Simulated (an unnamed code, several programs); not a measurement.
Cs3Bi in the BiF3-type structure, relaxed with PBE in the unnamed code (plane waves, PAW): space group Fm-3m (No. 225), cubic; a = 9.507 Å in the conventional setting, 53.70 Å³ an atom. Cs has 4 Cs at 4.12 Å and 4 Bi at 4.12 Å; Cs has 8 Cs at 4.12 Å; Bi has 8 Cs at 4.12 Å. The cell was then scaled with its shape and fractional coordinates held. These are computed values for a spin-unpolarised cell that may be hypothetical; none is a measurement.

```
V (Å³/atom)  E (meV/atom)
     50.479          5.75
     53.701          0.00
     55.312          1.20
     56.923          4.60
```

(1) Pass a cubic E = c₀ + c₁u + c₂u² + c₃u³, with u = V − 54.104 Å³, through these points.

(2) Where is the minimum, and what bulk modulus follows?

(3) Predict the energy and the pressure at the withheld volume, 52.090 Å³.

Answers

(1) c₀ = 0.07, c₁ = +0.376, c₂ = 0.480, c₃ = -0.0154 (meV and Å³).

(2) dE/du = 0 at u = -0.385, so V₀ = 53.72 Å³. B = V₀ d²E/dV² = 53.72 × (2c₂ + 6c₃u) = 53.72 × 0.995 = 53 meV/Å³, and 1 meV/Å³ is 0.16022 GPa: 9 GPa. A third-order Birch-Murnaghan fit to all five points gives 53.70 Å³ and 8 GPa.

(3) With u = -2.014: E ≈ 1.39 meV and P = −dE/dV ≈ +0.28 GPa. The run gives 1.36 meV and, from its stress, +0.28 GPa.

Cost: 5 of the runs behind this (PBE single point; inputs of 4 atoms) needed 1.6 to 1.7 s of wall time each (median 1.6 s), on 2 threads of Arm Neoverse V1. Launch command: `dft run input.yaml --threads 2 --pin off --max-ram 2764MiB --backend cpu --events-out ev --progress --plain --runs-dir out`. The hosts were shared with other jobs. The unnamed code was a development build.
